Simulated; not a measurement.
Computed with an electronic-structure code, DFT PBE, scalar-relativistic, plane waves, PAW. Several structures of W₂O were relaxed, and the powder pattern of one of them was computed from 10° to 70° in 2θ (λ = 1.5406 Å; lines under 1 % are left out).

Cu Kα1 powder pattern (kinematic, no thermal factors).
```csv
2θ (°),relative intensity
17.15,84
29.35,51
38.49,100
40.05,60
43.86,34
52.79,41
53.15,9
57.93,20
60.89,13
66.26,10
68.58,16
```

Problem. Which structure gives it?
A.

```
W O
1.0
    -1.59068    1.59068    5.16514
     1.59068   -1.59068    5.16514
     1.59068    1.59068   -5.16514
W O
2 1
Cartesian
  0.0000 0.0000 3.2696
  0.0000 0.0000 7.0607
  0.0000 0.0000 5.1651
```

B.

```
W O
1.0
     1.49111    0.86089    5.01603
    -1.49111    0.86089    5.01603
     0.00000   -1.72179    5.01603
W O
2 1
Direct
  0.76818 0.76818 0.76818
  0.23182 0.23182 0.23182
  0.00000 0.00000 0.00000
```

C.

```
W O
1.0
     2.93324    0.00000    0.00000
    -1.46662    2.54026    0.00000
     0.00000    0.00000   10.21667
W O
4 2
Direct
  0.33333 0.66667 0.60068
  0.66667 0.33333 0.10068
  0.33333 0.66667 0.89932
  0.66667 0.33333 0.39932
  0.33333 0.66667 0.25000
  0.66667 0.33333 0.75000
```

D.

```
W O
1.0
     2.81968    0.00000    0.00000
    -1.40984    2.44191    0.00000
     0.00000    0.00000   13.18498
W O
4 2
Cartesian
  1.4098 0.8140 8.5291
  0.0000 0.0000 6.0648
  0.0000 0.0000 1.1787
  1.4098 0.8140 3.5976
  0.0000 0.0000 9.7694
  0.0000 1.6279 13.1393
```

Solution. A. Its strongest line, at 2θ = 38.49°, has d = λ/(2 sin θ) = 2.337 Å and is the (1 0 3) reflection of the conventional I4/mmm cell with a = 3.181 Å, c = 10.330 Å. The others have their strongest lines at 36.8° (B); 44.5° (C); 42.3° (D).

The cells needn't be stable.
